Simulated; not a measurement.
# ScAlN2: energy against volume in PBE, exact exchange and the RPA

The task here is to estimate one member of a computed series from the others.

Program: an electronic-structure code. PBE orbitals, norm-conserving pseudopotentials, plane waves. Spin-unpolarised throughout. Whether this structure exists isn't addressed.

### Starting point

The cell was relaxed beforehand with r2SCAN; volume changes: +0 %, -5 %, +5 %, -10 %, +10 %.

The symmetry is P3m1 (No. 156, trigonal); a = 3.322 Å, c = 5.167 Å in the conventional setting, 12.35 Å³ an atom. Near Al stand 4 N at 1.88–1.98 Å; near Sc stand 4 N at 2.02–2.16 Å; near N stand 1 Al at 1.88 Å and 3 Sc at 2.02 Å; near N stand 3 Al at 1.98 Å and 1 Sc at 2.16 Å.

The structure in full:

```cif
data_structure
_symmetry_space_group_name_H-M 'P 1'
_symmetry_Int_Tables_number 1
_cell_length_a 3.3223
_cell_length_b 3.3223
_cell_length_c 5.1666
_cell_angle_alpha 90.000
_cell_angle_beta 90.000
_cell_angle_gamma 120.000
_cell_volume 49.39
loop_
_atom_site_label
_atom_site_type_symbol
_atom_site_fract_x
_atom_site_fract_y
_atom_site_fract_z
_atom_site_occupancy
Al1 Al 0.33333 0.66667 0.99899 1
Sc1 Sc 0.66667 0.33333 0.48570 1
N1 N 0.33333 0.66667 0.36206 1
N2 N 0.66667 0.33333 0.90325 1
```

The first run:

The input, input.yaml:

```yaml
crystal:
  lattice:
    - [3.3222976093, 0.0, 0.0]
    - [-1.6611488047, 2.8771941286, 0.0]
    - [0.0, 0.0, 5.1666431187]
  atoms:
    - { symbol: Al, position: [0.3333333333, 0.6666666667, -0.0010057902] }
    - { symbol: Sc, position: [0.6666666667, 0.3333333333, 0.4856997081] }
    - { symbol: "N", position: [0.3333333333, 0.6666666667, 0.3620601104] }
    - { symbol: "N", position: [0.6666666667, 0.3333333333, 0.9032459717] }
kpoints:
  mp_grid: { grid: [6, 6, 2] }
hamiltonian:
  xc: pbe
  pseudopotentials: { kind: nc }
scf:
  occupations: { method: fixed }
output:
  rpa_energy:
    ecut_chi_ladder: [206, 231, 256, 284, 313]
    long_wavelength: optical_limit
basis:
  ecutwfc: 1240.0
```

Among the steps run: The unscaled cell; Volume -5 %; Volume +5 %; Volume -10 %; Volume +10 %.

One table of the session follows, with a row left open; its other results are not shown here.

It belongs to the step «The three curves». Energies in meV/atom from the unscaled cell:

| volume (Å³/atom) | PBE | exact exchange | EXX+RPA | RPA correlation |
| --- | --- | --- | --- | --- |
| 11.112 | 101.2 | 103.2 | 89.2 | -14.1 |
| 11.730 | 29.4 | 27.3 | 25.1 | -2.2 |
| 12.347 | 0.0 | 0.0 | 0.0 | 0.0 |
| 12.964 | ? | ? | ? | ? |
| 13.582 | 34.1 | 53.2 | 47.4 | -5.8 |

**Question.** Estimate the row for volume (Å³/atom) = 12.964.

Worked estimate for «PBE». A straight line through the neighbours (12.347, 0.0) and (13.582, 34.1) gives 0.0 + (34.1 − 0.0) × (12.964 − 12.347) / (13.582 − 12.347) = 17.0; a parabola fitted to 3 rows on both sides gives 1.5.

**Answer.** PBE: 4.0; exact exchange: 11.3; EXX+RPA: 11.6; RPA correlation: 0.4. In «PBE» the line misses by +13.0 and the parabola by -2.5.

Timing: 5 timed runs behind this (inputs of 4 atoms) needed 7.4 to 14 min of wall time each (median 10 min), on one NVIDIA H100 GPU, with 2 threads of AMD EPYC 7R13 (Zen 3). The hosts were shared, so the times are rough. The program was a development build.
